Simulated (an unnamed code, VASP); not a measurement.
## SiS2: VASP beside the unnamed code

Contents of INCAR:

```
ALGO = Normal ; EDIFF = 1E-7
EDIFFG = -0.04 ; ENCUT = 600
GGA = PE ; IBRION = 2
ISIF = 3 ; ISMEAR = 0
LASPH = T ; LCHARG = F
LREAL = F ; LWAVE = F
NELM = 80 ; NSW = 90
PREC = Accurate ; SIGMA = 0.1
```

The input KPOINTS:

```
k-points
0
Gamma
  4 4 4
```

Contents of POSCAR:

```
SiS2
1.0
   -3.7474433700      3.7474433700      3.7474433700
    3.7474433700     -3.7474433700      3.7474433700
    3.7474433700      3.7474433700     -3.7474433700
Si S
3 6
Direct
    0.5000000000      0.0000000000      0.5000000000
    0.5000000000      0.5000000000      0.0000000000
    0.0000000000      0.5000000000      0.5000000000
    0.5000000000      0.7500000000      0.2500000000
    0.5000000000      0.2500000000      0.7500000000
    0.2500000000      0.7500000000      0.5000000000
    0.7500000000      0.2500000000      0.5000000000
    0.2500000000      0.5000000000      0.7500000000
    0.7500000000      0.5000000000      0.2500000000
```

Input for the unnamed code:

```yaml
crystal:
  lattice:
    - [-3.74744337, 3.74744337, 3.74744337]
    - [3.74744337, -3.74744337, 3.74744337]
    - [3.74744337, 3.74744337, -3.74744337]
  atoms:
    - { symbol: Si, position: [0.5, 0.0, 0.5] }
    - { symbol: Si, position: [0.5, 0.5, 0.0] }
    - { symbol: Si, position: [0.0, 0.5, 0.5] }
    - { symbol: S, position: [0.5, 0.75, 0.25] }
    - { symbol: S, position: [0.5, 0.25, 0.75] }
    - { symbol: S, position: [0.25, 0.75, 0.5] }
    - { symbol: S, position: [0.75, 0.25, 0.5] }
    - { symbol: S, position: [0.25, 0.5, 0.75] }
    - { symbol: S, position: [0.75, 0.5, 0.25] }
basis:
  ecutwfc: 420
kpoints:
  mp_grid: { grid: [4, 4, 4] }
hamiltonian:
  xc: pbe
scf:
  occupations: { method: gaussian, width: 0.1 }
  lower_state_search: "off"
output:
  forces: true
  stress: true
  eigenvalues: true
relax:
  adjacent_minimum: "off"
  f_tol: 0.04
  max_steps: 70
  cell: { stress_tol: 0.4 }
```

Alike in both runs: task relaxation of cell and atoms; functional PBE; k mesh 4 × 4 × 4; occupations gaussian, width 0.1 eV; no spin polarisation.

|  | VASP | unnamed code |
| --- | --- | --- |
| version | VASP 6.6.1 | unnamed code |
| potentials or method | VASP PAW PBE potentials, release 64 (Si, S) | scalar-relativistic, plane waves, PAW |
| plane-wave cutoff (eV) | 600 | 420 |
| valence electrons in the cell | 48 | 48 |

The unnamed code gave:

| Property | Result |
| --- | --- |
| gap on the k mesh at the Fermi level, each at its own relaxed structure (eV) | none |
| relaxed volume (Å³/atom) | 38.07 |
| relaxed cell length with the largest relative difference (Å) | 7.635 |
| energy change over the relaxation (meV/atom) | -1427 |

**Question.** Which values does VASP return?

**Answer.** gap on the k mesh at the Fermi level, each at its own relaxed structure (eV): none; relaxed volume (Å³/atom): 38.07; relaxed cell length with the largest relative difference (Å): 7.635; energy change over the relaxation (meV/atom): -1403.

A gap of «none» marks a metal or a gap that the smearing closes.

Caveats: the volume moved by over 15 %.

How long it took:

|  | VASP | unnamed code |
| --- | --- | --- |
| wall time | not given | 29 s |
| run on | 1 core | 1 thread |
| processor | Intel Xeon Platinum 8559C (Emerald Rapids) | Arm Neoverse V1 |
| launch command | `mpirun -np 1 vasp_std > vasp.out` | `dft run input.yaml --threads 1 --pin off --max-ram 2048MiB --backend cpu --events-out ev --progress --plain --runs-dir out` |

Each time is that of a single run on a shared host, so it is rough. The unnamed code's time covers its whole relaxation, of 6 steps. The unnamed code was a development build.
